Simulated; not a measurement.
Theory: DFT PBE, scalar-relativistic, plane waves, PAW. All cells share a 420 eV cutoff and Γ-centred k meshes spaced at most about 0.3 Å⁻¹ (about 0.25 or finer for metals, 2π included). Spin is collinear in cells that carry moments; the others ran without spin or lost their moments.

All energies are static (0 K, no zero-point motion).

Two relaxed structures of ScSbSe₃:

A. (parallel moments up to 0.4 μB)

```xyz
5
Lattice="5.2566 0.0000 0.0000 0.0000 5.2566 0.0000 0.0000 0.0000 5.2566" Properties=species:S:1:pos:R:3 pbc="T T T"
Sc    0.0000    0.0000    0.0000
Sb    2.6283    2.6283    2.6283
Se    2.6283    2.6283    0.0000
Se    0.0000    2.6283    2.6283
Se    2.6283    0.0000    2.6283
```

B. (no moments)

```xyz
5
Lattice="5.1269 0.0000 0.0000 0.0000 5.1269 0.0000 0.0000 0.0000 5.1269" Properties=species:S:1:pos:R:3 pbc="T T T"
Sc    2.5635    2.5635    2.5635
Sb    0.0000    0.0000    0.0000
Se    0.0000    2.5635    2.5635
Se    2.5635    2.5635    0.0000
Se    2.5635    0.0000    2.5635
```

Question: Which form is favoured at zero pressure, and by what margin per atom?

Answer: B is lower, by 0.40 eV/atom. A has the cubic perovskite type, space group Pm-3m (No. 221), 29.1 Å³/atom and no gap on its mesh; B has the cubic perovskite type, space group Pm-3m (No. 221), 27.0 Å³/atom and no gap. Counting Se atoms around Sb and Sc (those within 1.25 times the shortest such distance or 1.15 times the sum of covalent radii, 1.27 where that leaves under three; the shortest distance is added where it exceeds 1.18 times the sum of covalent radii), A has Sc 12 from 3.7 Å, Sb 6 and B has Sc 6, Sb 12 from 3.6 Å. Their magnetic states differ too. The denser one is the lower, and pressure would at first widen the difference. In A, Sc has 12 Se at 3.72 Å; Sb has 6 Se at 2.63 Å; around Se lie 2 Sb at 2.63 Å, 4 Sc at 3.72 Å and 8 Se at 3.72 Å. In B, Sc has 6 Se at 2.56 Å; Sb has 12 Se at 3.63 Å; Se has 2 Sc at 2.56 Å, 4 Sb at 3.63 Å and 8 Se at 3.63 Å. Both come from invented guesses. The lowest form computed isn't among them: it has space group P4mm (No. 99), 27.7 Å³/atom and lies 205 meV/atom below the best shown.

These runs have no spin–orbit coupling, which can matter for Sb. Another magnetic order may lie lower. Cells relaxed within their symmetry can be saddle points. Some candidate types were left out of the draw beforehand, so a known form may be missing.
